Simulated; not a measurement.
The elements of this relaxed trial crystal are hidden behind letters.

```
lattice vectors (Å)
   3.2394    0.0000    0.0000
   0.0000    3.2394    0.0000
   0.0000    0.0000   10.7812
fractional positions
X 0.5000 0.5000 0.8660
X 0.5000 0.5000 0.1340
X 0.5000 0.5000 0.6195
X 0.0000 0.0000 0.5000
X 0.5000 0.5000 0.3805
Z 0.0000 0.0000 0.0000
Q 0.0000 0.0000 0.7306
Q 0.0000 0.0000 0.2694
```

Computed with DFT PBE, scalar-relativistic, plane waves, PAW. Settings of the last relaxation (8-atom cell): 420 eV, 10×10×4 k points, Gaussian smearing of 0.10 eV, no spin polarisation.

```
Space group                                : P4/mmm (No. 123)
Conventional cell                          : a = 3.239 Å, c = 10.781 Å
Volume per atom                            : 14.14 Å³
Density                                    : 9.02 g/cm³
Energy over the elements                   : −0.03 eV/atom
Gap on the 10×10×4 mesh of the 8-atom cell : 0 eV (a metal)
```

Energies are uncorrected and count from the elements' standard states at the same level.

Question: X is a p-block element of period 3, Z is a d-block element of period 5 and Q is a d-block element of period 6. Which elements are they?

Answer: X = Si, Z = Pd, Q = W, so the formula is Si5PdW2. Density times volume gives a mean mass of 9.02 × 14.14/1.6605 = 76.8 u per atom, and this set has 76.8 u. Si on a site of symmetry 4mm has 1 Si at 2.66 Å, 4 Pd at 2.71 Å, 4 W at 2.72 Å, 1 Si at 2.89 Å and 4 Si at 3.24 Å; around Pd lie 8 Si at 2.71 Å, 2 W at 2.90 Å and 4 Pd at 3.24 Å; W is surrounded by 9 Si at 2.49–2.72 Å, 1 Pd at 2.90 Å and 4 W at 3.24 Å; 2 more sites not described. Other sets within the hints have nearly the same mass, so mass alone doesn't settle it; this one was computed.

These runs have no spin–orbit coupling, which can matter for W. A later test with randomly moved atoms came back to the same energy, though modes that don't fit the test's cell weren't probed. Another cell of the same search, in P4/mmm, lies 87 meV/atom lower, so this cell isn't the stable form at this level.

Wall times with 8 atoms in the input, where recorded: PBE single point, 23 s; PBE cell relaxation (3 runs), 38 s to 3.2 min each. They ran on one thread of Intel Xeon at 2.7 GHz. Launch command: `dft run input.yaml --threads 1 --pin off --max-ram 2560MiB --backend cpu --events-out ev --progress --plain --runs-dir out`. This isn't a like-for-like benchmark. The hosts were shared with other jobs. The program was a development build.
